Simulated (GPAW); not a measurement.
# TaO2 (R-3m) in GPAW: single point with PBE

Aim: the single point of TaO2 with PBE.

All numbers are computed with GPAW 26.7.0; they aren't measurements. Logs are shortened: lines on timing, memory, paths and dates and some standing lists are left out, and cuts for length are marked. The log counts tension as positive stress, the text compression.

## Step 1: The cell of the first run

The structure is trigonal, space group R-3m (No. 166). The conventional cell has a = 2.975 Å, b = 2.975 Å, c = 14.035 Å, α = 90.00°, β = 90.00°, γ = 120.00°. Ta (site symmetry -3m) is surrounded by 6 O at 2.05 Å. Around O (site symmetry 3m) lie 3 Ta at 2.05 Å.

The cell was built by a generator and needn't be a form met in nature.

## Step 2: Single point, PBE (strain = -0.02)

Contents of run.py:

```python
from ase import Atoms
from ase.dft.bandgap import bandgap
from ase.io import write
from ase.units import GPa
from gpaw import GPAW, PW

atoms = Atoms(['Ta', 'O', 'O'],
              cell=[[1.4876683206, 0.8589057053, 4.67847],
                    [-1.4876683206, 0.8589057053, 4.67847],
                    [0.0, -1.7178114107, 4.67847]],
              scaled_positions=[[0.5, 0.5, 0.5],
                                [0.75389, 0.75389, 0.75389],
                                [0.24611, 0.24611, 0.24611]],
              pbc=True)

calc = GPAW(mode=PW(800),
            xc='PBE',
            kpts={'size': (10, 10, 10), 'gamma': True},
            occupations={'name': 'fermi-dirac', 'width': 0.05},
            nbands=25,
            convergence={'density': 1e-05, 'energy': 1e-05},
            maxiter=150,
            txt='gpaw.txt')
atoms.calc = calc
energy = atoms.get_potential_energy()
forces = atoms.get_forces()
stress = atoms.get_stress()
calc.write('gs.gpw')
write('result.traj', atoms)
print(f'Energy: {energy:.6f} eV')
print('Forces (eV/A):')
print(forces.round(4))
print('Stress (GPa):', (stress / GPa).round(3))
print('Fermi level:', round(calc.get_fermi_level(), 4), 'eV')
print(f'Gap: {bandgap(calc)[0]:.4f} eV, direct: {bandgap(calc, direct=True)[0]:.4f} eV')
```

Potentials or basis: GPAW PAW data sets (gpaw-data 1.2.1), pw.

Run with:

```bash
$ OMP_NUM_THREADS=1 python run.py
```

gpaw.txt:

```text
__  _  _
 | _ |_)|_||  |
 |__||  | ||/\| - 26.7.0

Input parameters:
  mode=PW(ecut=800.0),
  convergence={'density': 1e-05, 'energy': 1e-05},
  kpts=MonkhorstPack(size=(10, 10, 10), gamma=True),
  maxiter=150,
  nbands=25,
  occupations=Occupations(name='fermi-dirac', width=0.05),
  xc=XC(name='PBE')

Diagonalizing LCAO Hamiltonian
Converting LCAO to pw mode

       O

       Ta

       O

Atoms  # Å, Bohr magnetons
|   | symbol |         x |         y |         z |    initial magnetic moments |
|---|--------|-----------|-----------|-----------|-----------------------------|
| 0 |     Ta |  0.000000 | -0.000000 |  7.017705 | ( 0.0000,  0.0000,  0.0000) |
| 1 |      O | -0.000000 | -0.000000 | 10.581155 | ( 0.0000,  0.0000,  0.0000) |
| 2 |      O | -0.000000 | -0.000000 |  3.454255 | ( 0.0000,  0.0000,  0.0000) |

Unit cell  # Å
| periodic |         x |         y |        z |  lengths |    angles |
|----------|-----------|-----------|----------|----------|-----------|
|      yes |  1.487668 |  0.858906 | 4.678470 | 4.983870 | 34.734659 |
|      yes | -1.487668 |  0.858906 | 4.678470 | 4.983870 | 34.734659 |
|      yes |  0.000000 | -1.717811 | 4.678470 | 4.983870 | 34.734659 |

Number of symmetries: 12
Symmetry operations  # r_c * U_cc + t_c -> r_c
|    | kind |            matrix            |
|----|------|------------------------------|
|  0 |  E   |  1, 0, 0,  0, 1, 0,  0, 0, 1 |
|  1 |  σ   |  1, 0, 0,  0, 0, 1,  0, 1, 0 |
|  2 |  σ   |  0, 1, 0,  1, 0, 0,  0, 0, 1 |
|  3 |  C3  |  0, 1, 0,  0, 0, 1,  1, 0, 0 |
|  4 |  C3  |  0, 0, 1,  1, 0, 0,  0, 1, 0 |
|  5 |  σ   |  0, 0, 1,  0, 1, 0,  1, 0, 0 |
|  6 |  C2  |  0, 0,-1,  0,-1, 0, -1, 0, 0 |
|  7 |  S6  |  0, 0,-1, -1, 0, 0,  0,-1, 0 |
|  8 |  S6  |  0,-1, 0,  0, 0,-1, -1, 0, 0 |
|  9 |  C2  |  0,-1, 0, -1, 0, 0,  0, 0,-1 |
| 10 |  C2  | -1, 0, 0,  0, 0,-1,  0,-1, 0 |
| 11 |  i   | -1, 0, 0,  0,-1, 0,  0, 0,-1 |

BZ-sampling:
  Number of BZ points: 1000
  Number of IBZ points: 116

  Monkhorst-Pack size: [10, 10, 10]
  Monkhorst-Pack shift: [0.05, 0.05, 0.05]

K-points  # in reciprocal-cell coordinates
|     |                                coordinates |     weight |
|-----|--------------------------------------------|------------|
|   0 | (  0.00000000,   0.00000000,   0.00000000) | 0.00100000 |
|   1 | (  0.10000000,   0.00000000,  -0.10000000) | 0.00600000 |
|   2 | (  0.10000000,   0.00000000,   0.00000000) | 0.00600000 |
|   3 | (  0.10000000,   0.10000000,  -0.10000000) | 0.00600000 |
|   4 | (  0.10000000,   0.10000000,   0.00000000) | 0.00600000 |
|   5 | (  0.10000000,   0.10000000,   0.10000000) | 0.00200000 |
|   6 | (  0.20000000,  -0.10000000,  -0.10000000) | 0.00600000 |
|   7 | (  0.20000000,   0.00000000,  -0.20000000) | 0.00600000 |
|   8 | (  0.20000000,   0.00000000,  -0.10000000) | 0.01200000 |
|   9 | (  0.20000000,   0.00000000,   0.00000000) | 0.00600000 |
| ... |                                            |            |
| 115 | (  0.50000000,   0.50000000,   0.50000000) | 0.00100000 |

Plane wave coefficients: 1863
Cutoff: 800.0 eV

Spin-components: 1 (collinear spins)
Bands:           25
Projectors:      16
Spin-degeneracy: 2
Datatype:        complex128

Parallelization:
  kpt:    1
  domain: 1
  band:   1

Density:
  Valence electrons: 25.0
  Components: 1
  Grid points: [35 35 35]
  Charge: 0.0  # |e|

Potential:
  Grid points: [35 35 35]

species:
  Ta:
    name:    Tantalum
    Z:       73.0
    valence: 13
    core:    60
    charge:  0.0  # [|e|]
    compensation charges:
      type: gauss
      rc: 0.42  # [Å]
      lmax: 2
    cutoffs:
      filter: 2.36  # [Å]
      core: 3.45  # [Å]
    projectors
    | kind |    occ | energy [eV] | rcut [Å] |
    |------|--------|-------------|----------|
    |   5s |  2.000 |     -72.790 |    1.365 |
    |   6s |  2.000 |      -5.429 |    1.365 |
    |   5p |  6.000 |     -39.427 |    1.349 |
    |   6p |  0.000 |      -1.396 |    1.349 |
    |   5d |  3.000 |      -3.603 |    1.307 |
    |    d |        |      23.609 |    1.307 |

    Using partial waves for Ta as LCAO basis

  O:
    name:    Oxygen
    Z:       8.0
    valence: 6
    core:    2
    charge:  0.0  # [|e|]
    compensation charges:
      type: gauss
      rc: 0.21  # [Å]
      lmax: 2
    cutoffs:
      filter: 1.17  # [Å]
      core: 0.83  # [Å]
    projectors
    | kind |    occ | energy [eV] | rcut [Å] |
    |------|--------|-------------|----------|
    |   2s |  2.000 |     -23.961 |    0.688 |
    |   2p |  4.000 |      -9.029 |    0.598 |
    |    s |        |       3.251 |    0.688 |
    |    p |        |      18.182 |    0.598 |
    |    d |        |       0.000 |    0.619 |

    Using partial waves for O as LCAO basis

Reference energy: -428254.146003  # eV

eigensolver:
  PPCG
  Converge bands: occupied
  niter=2

density mixing:
  MSR1-Mixer
  Pratt-step length: 0.05
  Maximum mixing coefficient: 0.75
  Old densities: 10
  SVD Regularization: 0.005
  Good broyden scale: 1.0
  Trust region scale: 1.0
  Backstep threshold: 4.0
  History deletion threshold: 6.0
  Fourier metric: weight=20.0, sigma=0.015

occupation numbers:
  Fermi-Dirac:
    width: 0.0500  # eV

poisson solver:
  ecut: 6400.0  # eV

xc functional:
  name: PBE with 2 nearest neighbor stencil

convergence criteria:
- Maximum integral of absolute [dens]ity change: 1e-05 electrons / valence electron
- Maximum [total energy] change in last 3 cyles: 1e-05 eV / valence electron
- Maximum integral of absolute [eigenst]ate change: 4e-08 eV^2 / valence electron
maximum number of iterations: 150

SCF iterations
|iter     | |      energy | eigst |  dens |
|---------|-|-------------|-------|-------|
|iter:   1| |  -30.174649 | +0.16 |       |
|iter:   2| |  -29.189046 | -2.01 | -0.86 |
|iter:   3| |  -27.068522 | -1.20 | -0.93 |
|iter:   4| |  -27.051129 | -2.82 | -1.55 |
|iter:   5| |  -27.057106 | -3.28 | -1.76 |
|iter:   6| |  -27.057242 | -4.36 | -2.40 |
|iter:   7| |  -27.057252c| -5.63 | -3.23 |
|iter:   8| |  -27.057262c| -6.94 | -3.71 |
|iter:   9| |  -27.057261c| -8.15c| -4.44 |
|iter:  10| |  -27.057261c| -8.47c| -5.16c|

Converged in 10 steps
Energy contributions relative to reference atoms: (reference = -428254.146003)

Energy contributions:
  Kinetic:          39.840010
  Coulomb:         -42.038374
  Zero:              0.401805
  External:          0.000000
  Xc:              -25.253184
  Entropy:          -0.015035
  Spinorbit:         0.000000
  ----------------------------
  Free energy:     -27.064779
  Extrapolated:    -27.057261

dipole moment: (-0.000000, -0.000000, -0.000006)  # |e|*Ang

Fermi level: 9.129
Eigenvalues  # (at kpt = [0.000, 0.000, 0.000])
| band index |      eig [eV] | occ [0-2] |
|------------|---------------|-----------|
|          0 |       -60.583 |     2.000 |
|        ... |               |           |
|          4 |       -12.435 |     2.000 |
|          5 |       -10.281 |     2.000 |
|          6 |         0.352 |     2.000 |
|          7 |         1.612 |     2.000 |
|          8 |         1.612 |     2.000 |
|          9 |         5.005 |     2.000 |
[... 8 lines left out ...]
|         18 |        16.159 |     0.000 |
|         19 |        21.415 |     0.000 |
|        ... |               |           |
|         24 |        32.499 |     0.000 |

No gap
No difference between direct/indirect transitions

Forces  # eV/Ang
|        x |        y |        z |
|----------|----------|----------|
|  0.00000 |  0.00000 |  0.00000 |  # Ta   0
|  0.00000 |  0.00000 | -0.74786 |  # O    1
| -0.00000 | -0.00000 |  0.74786 |  # O    2

Stress tensor  # eV/Ang^3
|         x |         y |         z |
|-----------|-----------|-----------|
| -0.111991 |  0.000000 | -0.000000 |
| -0.000000 | -0.111991 | -0.000000 |
| -0.000000 | -0.000000 | -0.072944 |

# Writing to gs.gpw (mode='')
```

It took 3.8 min on 1 thread of Arm Neoverse V2, shared host; peak memory 0.33 GiB.

What came out:

| Property | Result |
| --- | --- |
| Free energy | -27.0648 eV |
| Pressure | 15.9 GPa |
| Largest force | 0.748 eV/Å |
| Band gap on the k mesh | none (metal or under the smearing width) |

Forces in eV/Å, atoms in the order of the input:
```
Ta   0.000  0.000  0.000
O    0.000  0.000 -0.748
O    0.000  0.000  0.748
```

Levels at points of the mesh, in eV from the Fermi level:
```csv
k point,band 9,band 10,band 11,band 12,band 13,band 14,band 15,band 16,band 17,band 18
"(0.00, 0.00, 0.00)",-7.52,-4.12,-4.12,-3.92,0.17,0.17,1.85,2.87,5.51,5.51
"(0.50, 0.00, 0.00)",-6.69,-6.05,-4.69,-4.60,-0.49,2.82,3.07,5.97,6.42,7.78
"(0.50, 0.50, 0.00)",-6.24,-5.77,-4.81,-4.53,-1.10,2.86,3.07,6.21,6.54,7.21
"(0.50, 0.50, 0.50)",-7.47,-5.58,-4.22,-4.22,0.22,0.22,1.58,4.57,5.48,5.48
```

Caveat: the density grid can change from cell to cell, which puts small steps into energies and stress; an odd number of electrons without spin polarisation forces a metal; a magnetic or distorted state may lie lower; the program warned that so skewed a cell can give wrong results.
